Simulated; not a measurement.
# Li3ZrN2 polymorphs, one row open

Level of theory: DFT PBE, scalar-relativistic, plane waves, PAW. All cells share a 420 eV cutoff and Γ-centred k meshes spaced at most about 0.3 Å⁻¹ (about 0.25 or finer for metals, 2π included). No spin polarisation.

These are static total energies at zero pressure. Rows are sorted by volume; energies count from the lowest form computed. Coordination counts N atoms around Li and Zr (those within 1.25 times the shortest such distance or 1.15 times the sum of covalent radii; a plus sign parts nearer from farther groups; the shortest distance is added where it is long for a bond; a slash parts the counts of unlike sites).

```csv
row,form,source,atoms,coordination,V (Å³/atom),gap on mesh (eV),ΔE (meV/atom)
1,P-3m1,invented,6,"Li 3+1/6 from 2.4 Å, Zr 6",9.1,0,37
2,P-4m2,invented,6,"Li 4, Zr 4",11.4,0,78
3,Imm2,invented,6,"Li 2/3, Zr 4",13.3,0,74
4,P-6m2,invented,6,"Li 3/6 from 4.1 Å, Zr 6",14.6,0,?
5,P4mm,invented,6,"Li 1/5, Zr 1+4",14.6,0,0
```

The cell of row 4:

```
Li Zr N
1.0
     3.18136    0.00000    0.00000
    -1.59068    2.75514    0.00000
     0.00000    0.00000    9.96764
Li Zr N
3 1 2
Direct
  0.66667 0.33333 0.27582
  0.66667 0.33333 0.72418
  0.00000 0.00000 0.00000
  0.00000 0.00000 0.50000
  0.33333 0.66667 0.63030
  0.33333 0.66667 0.36970
```

Question: Estimate the missing energy, and say where the row ranks.

Answer: 17 meV/atom, which puts it above row 5 and below row 1. Counting N atoms around Li and Zr, row 4 has Li 3/6 from 4.1 Å, Zr 6 and the lowest form (row 5) has Li 1/5, Zr 1+4.

An observed structure of this formula, if there is one, may be missing.

For metals, differences of a few meV/atom aren't resolved. A magnetic state wasn't ruled out in cells without spin, among them P4mm, P-6m2, P-3m1, Imm2, P-4m2. Cells relaxed within their symmetry can be saddle points. Some structure types and database cells were kept out of the candidates from the start, so a known form may be missing.
